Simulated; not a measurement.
**Two self-consistent states of CoCl2, rutile type**

An SCF can end in more than one state. Here CoCl2, rutile type, a borrowed structure type, volume estimated, is run from each state found earlier: which lies lowest, and what else changes?

Method: DFT, r2SCAN, with U_eff = 4.49 eV on Co d, plane waves, PAW.

**1. The structure**

The structure is tetragonal, space group P4_2/mnm (No. 136). Conventional cell: a = 5.798 Å, b = 5.798 Å, c = 3.811 Å, α = 90.00°, β = 90.00°, γ = 90.00°. Around Co (site symmetry mmm) lie 6 Cl at 2.49 Å. Cl (site symmetry m2m) has 3 Co at 2.49 Å as nearest neighbours.

As a file:

```xyz
6
Lattice="5.7975 0.0000 0.0000 0.0000 5.7975 0.0000 0.0000 0.0000 3.8110" Properties=species:S:1:pos:R:3 pbc="T T T"
Co    0.0000    0.0000    0.0000
Co    2.8988    2.8988    1.9055
Cl    1.7625    1.7625    0.0000
Cl    4.0351    4.0351    0.0000
Cl    4.6612    1.1363    1.9055
Cl    1.1363    4.6612    1.9055
```

The states: A, Co1 up, Co2 down (collinear spin); B, Co1 up, Co2 up (collinear spin). Each run reads its own saved solution as saved_state.

**2. State A: the run**

input.yaml

```yaml
crystal:
  lattice:
    - [5.79753434, 0.0, 0.0]
    - [0.0, 5.79753434, 0.0]
    - [0.0, 0.0, 3.81101892]
  atoms:
    - { symbol: Co, position: [0.0, 0.0, 0.0], spin: 3.0 }
    - { symbol: Co, position: [0.5, 0.5, 0.5], spin: -3.0 }
    - { symbol: Cl, position: [0.304, 0.304, 0.0] }
    - { symbol: Cl, position: [0.696, 0.696, 0.0] }
    - { symbol: Cl, position: [0.804, 0.196, 0.5] }
    - { symbol: Cl, position: [0.196, 0.804, 0.5] }
kpoints:
  mp_grid: { grid: [4, 4, 6], shift: [0, 0, 0] }
  band_path:
    path:
      - [0.0, 0.0, 0.0]
      - [0.0, 0.5, 0.0]
      - [0.5, 0.5, 0.0]
      - [0.0, 0.0, 0.0]
      - [0.0, 0.0, 0.5]
      - [0.0, 0.5, 0.5]
      - [0.5, 0.5, 0.5]
      - [0.0, 0.0, 0.5]
      - [0.0, 0.5, 0.0]
      - [0.0, 0.5, 0.5]
      - [0.5, 0.5, 0.0]
    npoints: 7
magnetization:
  spin_polarized: true
scf:
  occupations: { method: fermi_dirac }
  lower_state_search: "off"
  max_iter: 200
hamiltonian:
  pseudopotentials: { kind: paw }
  xc: r2scan
  hubbard:
    projectors: all-electron-ortho-atomic
    sites: [{ species: Co, l: d, u_eff: 4.49 }]
basis:
  ecutwfc: 500
  fft_grid_basis: typed
output:
  forces: true
  stress: true
  eigenvalues: true
  bader: true
  populations: true
  elf: true
  write_potential: true
  volumetric_format: npy
  dos:
    e_range: [-12, 8]
    de: 0.05
    projected: { site_lists: { Cl: [Cl], Co: [Co] } }
checkpoint:
  read: saved_state
```

Command:

```
dft run input.yaml --threads 1 --pin off --max-ram 2560MiB --backend cpu --events-out ev --progress --plain --runs-dir out
```

What it wrote (excerpt; [...] marks lines left out):

```text
Warning: RAYON_NUM_THREADS=1 ignored (pool sized by the plan → 1); use --threads N
Co: projections on atomic orbitals take those of the free atom [Ne] 3s2 3p6 3d7 4s2, of charge +0.00 (hamiltonian.pseudopotentials.projection_atoms); the dataset's partial waves leave at most 1.4e-6 of an orbital's norm unspanned inside its sphere
Cl: projections on atomic orbitals take those of the free atom [Ne] 3s2 3p5, of charge +0.00 (hamiltonian.pseudopotentials.projection_atoms); the dataset's partial waves leave at most 2.1e-7 of an orbital's norm unspanned inside its sphere
[...]
Pseudopotentials: kind: paw
Pseudopotential: Co, paw, valence charge 17, recommended cutoff 500 eV (meta_gga), Co.paw
Pseudopotential: Cl, paw, valence charge 7, recommended cutoff 500 eV (meta_gga), Cl.paw
Functional definition: r2SCAN
[...]
Crystal: 6 atoms, lattice volume = 128.094 Å³
Basis set: ecut = 500 eV, 3297 PW (Γ), exchange–correlation on 180×180×120 points (64 copies of the dense FFT grid, shifted against one another)
Bands: 41, of which v1, the nominal top of the filled ones, is band 31 counted from 1 (30 counted from 0)
Symmetry: 8 space group operations
Space group: Cmmm (ITA 65), of the structure as read, at distance tolerance 5.0e-5 Å
Magnetic group: BNS 136.498 (UNI 1158), of the structure as read, at distance tolerance 5.0e-5 Å
k-points: 28 of 96
[...]
Starting moments: Σ|m| = 6 μB on 2 of 6 sites; this step starts from the density that it was given
[...]
Free energy (F): -14601.693729 eV
[...]
E sigma→0 (E₀):  -14601.693729 eV
Fermi energy:    5.611618 eV
[...]
--- Forces (eV/Å), atoms counted from 1 ---
  atom   1  Co     0.00000000     0.00000000     0.00000000
  atom   2  Co     0.00000000    -0.00000000    -0.00000000
  atom   3  Cl     0.04828392     0.04828392     0.00000000
  atom   4  Cl    -0.04828392    -0.04828392    -0.00000000
  atom   5  Cl     0.04828795    -0.04828795     0.00000000
  atom   6  Cl    -0.04828795     0.04828795    -0.00000000
[...]
--- Stress (GPa, compression-positive) ---
       -1.047484      -0.000060       0.000000
       -0.000060      -1.047484       0.000000
        0.000000       0.000000      -2.920565
  P = ⅓ Tr σ = -1.6718 GPa (-16.718 kbar)
--- Band table (eV; the first three rows and the last of 56) ---
[...]
Occupation matrices written to <dir>
--- Löwdin populations: 6 sites ---
  site symbol       q [e]    m [muB]
     0     Co     15.7329     2.7816
     1     Co     15.7329    -2.7816
     2     Cl      7.5643    -0.0296
     3     Cl      7.5643    -0.0296
     4     Cl      7.5643     0.0296
     5     Cl      7.5643     0.0296
  spilling = 0.004465 (of n_electrons = 62.000000)
--- Bader charges: 6 sites ---
  site symbol  charge [e]  shift [e]    m [muB]
     0     Co      1.3376     0.0052     2.7868
     1     Co      1.3376     0.0052    -2.7868
     2     Cl     -0.6688     0.0026    -0.0237
     3     Cl     -0.6688     0.0026    -0.0237
     4     Cl     -0.6688     0.0026     0.0237
     5     Cl     -0.6688     0.0026     0.0237
  estimated error of the sums over rays = 3.3e-4 e
```

Wall time 3.3 min (1 thread of AMD EPYC 7R43 (Zen 3), shared host); peak memory 1.2 GiB.

**3. What state A looks like**

Counts of states in windows (eV from the Fermi level; tetrahedra), total and projected:

| from | to | total | up | down | Cl p | Co s | Co d |
| --- | --- | --- | --- | --- | --- | --- | --- |
| -9.0 | -8.0 | 0.03 | 0.01 | 0.01 | 0.01 | 0.00 | 0.02 |
| -8.0 | -7.0 | 6.06 | 3.03 | 3.03 | 0.56 | 0.03 | 5.40 |
| -7.0 | -6.0 | 4.53 | 2.26 | 2.26 | 1.21 | 0.18 | 3.10 |
| -6.0 | -5.0 | 5.05 | 2.52 | 2.52 | 2.57 | 0.31 | 2.07 |
| -5.0 | -4.0 | 6.68 | 3.34 | 3.34 | 4.36 | 0.12 | 2.09 |
| -4.0 | -3.0 | 6.13 | 3.07 | 3.07 | 5.09 | 0.05 | 0.87 |
| -3.0 | -2.0 | 9.49 | 4.74 | 4.74 | 8.64 | 0.02 | 0.75 |
| -2.0 | -1.0 | 0.05 | 0.02 | 0.02 | 0.05 | 0.00 | 0.00 |
| -1.0 | 0.0 | 0.00 | 0.00 | 0.00 | 0.00 | 0.00 | 0.00 |
| 0.0 | 1.0 | 0.00 | 0.00 | 0.00 | 0.00 | 0.00 | 0.00 |
| 1.0 | 2.0 | 0.00 | 0.00 | 0.00 | 0.00 | 0.00 | 0.00 |
| 2.0 | 3.0 | 6.00 | 3.00 | 3.00 | 0.39 | 0.07 | 5.37 |
| 3.0 | 4.0 | 0.20 | 0.10 | 0.10 | 0.02 | 0.12 | 0.01 |
| 4.0 | 5.0 | 1.86 | 0.93 | 0.93 | 0.34 | 1.04 | 0.05 |
| 5.0 | 6.0 | 2.09 | 1.04 | 1.04 | 0.33 | 1.06 | 0.01 |

On the mesh the valence top lies at -1.85 eV and the conduction bottom at 2.02 eV on this scale.

By element, from the tables in the log (a charge is positive for electrons lost): Löwdin charges also hold the electrons that the projection spills.

| element | atoms | Bader charge (e) | Bader volume (Å³) | Löwdin charge (e) | Bader moment, size (μB) |
| --- | --- | --- | --- | --- | --- |
| Co | 2 | +1.34 | 11.1 | +1.27 | 2.79 |
| Cl | 4 | -0.67 | 26.5 | -0.56 | 0.02 |

The Löwdin projection spills 0.4 % of the electrons and depends on the orbitals chosen; where it disagrees with Bader's partition, neither is an observable.

Eigenvalues of the corrected shells' occupation matrices:

| atom | shell | spin | eigenvalues |
| --- | --- | --- | --- |
| Co1 | d | up | 1.00 1.00 1.00 1.00 1.00 |
| Co1 | d | down | 0.02 0.10 0.10 1.00 1.00 |
| Co2 | d | up | 0.02 0.10 0.10 1.00 1.00 |
| Co2 | d | down | 1.00 1.00 1.00 1.00 1.00 |

The main site moments: Co1 up, Co2 down.

**4. Run from state B**

input.yaml: that of step 2 with these lines changed.

```diff
@@ -7,3 +7,3 @@
     - { symbol: Co, position: [0.0, 0.0, 0.0], spin: 3.0 }
-    - { symbol: Co, position: [0.5, 0.5, 0.5], spin: -3.0 }
+    - { symbol: Co, position: [0.5, 0.5, 0.5], spin: 3.0 }
     - { symbol: Cl, position: [0.304, 0.304, 0.0] }
@@ -14,16 +14,2 @@
   mp_grid: { grid: [4, 4, 6], shift: [0, 0, 0] }
-  band_path:
-    path:
-      - [0.0, 0.0, 0.0]
-      - [0.0, 0.5, 0.0]
-      - [0.5, 0.5, 0.0]
-      - [0.0, 0.0, 0.0]
-      - [0.0, 0.0, 0.5]
-      - [0.0, 0.5, 0.5]
-      - [0.5, 0.5, 0.5]
-      - [0.0, 0.0, 0.5]
-      - [0.0, 0.5, 0.0]
-      - [0.0, 0.5, 0.5]
-      - [0.5, 0.5, 0.0]
-    npoints: 7
 magnetization:
```

Command:

```
dft run input.yaml --threads 1 --pin off --max-ram 2560MiB --backend cpu --events-out ev --progress --plain --runs-dir out
```

What it wrote (excerpt; [...] marks lines left out):

```text
Warning: RAYON_NUM_THREADS=1 ignored (pool sized by the plan → 1); use --threads N
Co: projections on atomic orbitals take those of the free atom [Ne] 3s2 3p6 3d7 4s2, of charge +0.00 (hamiltonian.pseudopotentials.projection_atoms); the dataset's partial waves leave at most 1.4e-6 of an orbital's norm unspanned inside its sphere
Cl: projections on atomic orbitals take those of the free atom [Ne] 3s2 3p5, of charge +0.00 (hamiltonian.pseudopotentials.projection_atoms); the dataset's partial waves leave at most 2.1e-7 of an orbital's norm unspanned inside its sphere
[...]
[... 4 set-up lines as earlier in the session ...]
[...]
Crystal: 6 atoms, lattice volume = 128.094 Å³
[...]
--- Stress (GPa, compression-positive) ---
       -0.950707       0.000000       0.000000
        0.000000      -0.950707       0.000000
        0.000000       0.000000      -2.670687
  P = ⅓ Tr σ = -1.5240 GPa (-15.240 kbar)
--- Band table (eV; the first three rows and the last of 48) ---
[...]
Occupation matrices written to <dir>
--- Löwdin populations: 6 sites ---
  site symbol       q [e]    m [muB]
     0     Co     15.7266     2.7963
     1     Co     15.7266     2.7963
     2     Cl      7.5670     0.0974
     3     Cl      7.5670     0.0974
     4     Cl      7.5670     0.0974
     5     Cl      7.5670     0.0974
  spilling = 0.004495 (of n_electrons = 62.000000)
--- Bader charges: 6 sites ---
  site symbol  charge [e]  shift [e]    m [muB]
     0     Co      1.3419     0.0052     2.8090
     1     Co      1.3418     0.0052     2.8090
     2     Cl     -0.6709     0.0026     0.0955
     3     Cl     -0.6709     0.0026     0.0955
     4     Cl     -0.6709     0.0026     0.0955
     5     Cl     -0.6709     0.0026     0.0955
  estimated error of the sums over rays = 3.4e-4 e
```

It took 2.2 min on 1 thread of AMD EPYC 7R43 (Zen 3), shared host; peak memory 0.92 GiB.

**5. What state B looks like**

States per cell by energy window, from dos.tsv and pdos.tsv (tetrahedra; eV from the Fermi level):

| from | to | total | up | down | Cl p | Co s | Co d |
| --- | --- | --- | --- | --- | --- | --- | --- |
| -9.0 | -8.0 | 1.07 | 1.07 | 0.00 | 0.15 | 0.01 | 0.91 |
| -8.0 | -7.0 | 5.03 | 5.03 | 0.00 | 0.42 | 0.03 | 4.52 |
| -7.0 | -6.0 | 4.92 | 3.94 | 0.98 | 1.21 | 0.18 | 3.49 |
| -6.0 | -5.0 | 4.31 | 1.65 | 2.66 | 2.41 | 0.29 | 1.53 |
| -5.0 | -4.0 | 7.18 | 2.48 | 4.70 | 4.58 | 0.13 | 2.33 |
| -4.0 | -3.0 | 6.22 | 2.33 | 3.89 | 5.15 | 0.05 | 0.92 |
| -3.0 | -2.0 | 9.05 | 5.32 | 3.73 | 8.37 | 0.02 | 0.59 |
| -2.0 | -1.0 | 0.21 | 0.18 | 0.03 | 0.20 | 0.00 | 0.02 |
| -1.0 | 0.0 | 0.00 | 0.00 | 0.00 | 0.00 | 0.00 | 0.00 |
| 0.0 | 1.0 | 0.00 | 0.00 | 0.00 | 0.00 | 0.00 | 0.00 |
| 1.0 | 2.0 | 0.08 | 0.00 | 0.08 | 0.00 | 0.00 | 0.08 |
| 2.0 | 3.0 | 5.77 | 0.01 | 5.77 | 0.36 | 0.05 | 5.21 |
| 3.0 | 4.0 | 0.38 | 0.21 | 0.17 | 0.05 | 0.15 | 0.13 |
| 4.0 | 5.0 | 1.79 | 1.41 | 0.38 | 0.32 | 1.03 | 0.01 |
| 5.0 | 6.0 | 2.02 | 0.52 | 1.50 | 0.33 | 1.01 | 0.03 |

On the mesh the valence top lies at -1.80 eV and the conduction bottom at 1.88 eV on this scale.

By element, from the tables in the log (a charge is positive for electrons lost): Löwdin charges also hold the electrons that the projection spills.

| element | atoms | Bader charge (e) | Bader volume (Å³) | Löwdin charge (e) | Bader moment, size (μB) |
| --- | --- | --- | --- | --- | --- |
| Co | 2 | +1.34 | 11.1 | +1.27 | 2.81 |
| Cl | 4 | -0.67 | 26.5 | -0.57 | 0.10 |

Löwdin charges rest on a small set of atomic orbitals that misses 0.4 % of the electrons, so they need not add up to the cell's charge and can differ from Bader's even in sign.

Eigenvalues of the corrected shells' occupation matrices:

| atom | shell | spin | eigenvalues |
| --- | --- | --- | --- |
| Co1 | d | up | 1.00 1.00 1.00 1.00 1.00 |
| Co1 | d | down | 0.03 0.09 0.10 1.00 1.00 |
| Co2 | d | up | 1.00 1.00 1.00 1.00 1.00 |
| Co2 | d | down | 0.03 0.09 0.10 1.00 1.00 |

The main site moments: Co1 up, Co2 up.

**6. Comparison**

| state | free energy (meV/atom) | largest site moment (μB) | size of the net moment (μB/cell) | gap (eV) | pressure (GPa) | largest force (eV/Å) | SCF cycles |
| --- | --- | --- | --- | --- | --- | --- | --- |
| A | 0.0 | 2.75 | 0.00 | 3.87 | -1.7 | 0.07 | 11 |
| B | 4.5 | 2.76 | 6.00 | 3.69 | -1.5 | 0.07 | 10 |

**Reading.** State A wins by 4.5 meV per atom over B. Gaps that take in a band path and gaps read on the mesh alone aren't sampled alike. Every run converged, so convergence alone does not show that a state is the lowest.

Limits of this run: gaps of Fe, Co and Ni magnets can come out low on these datasets.
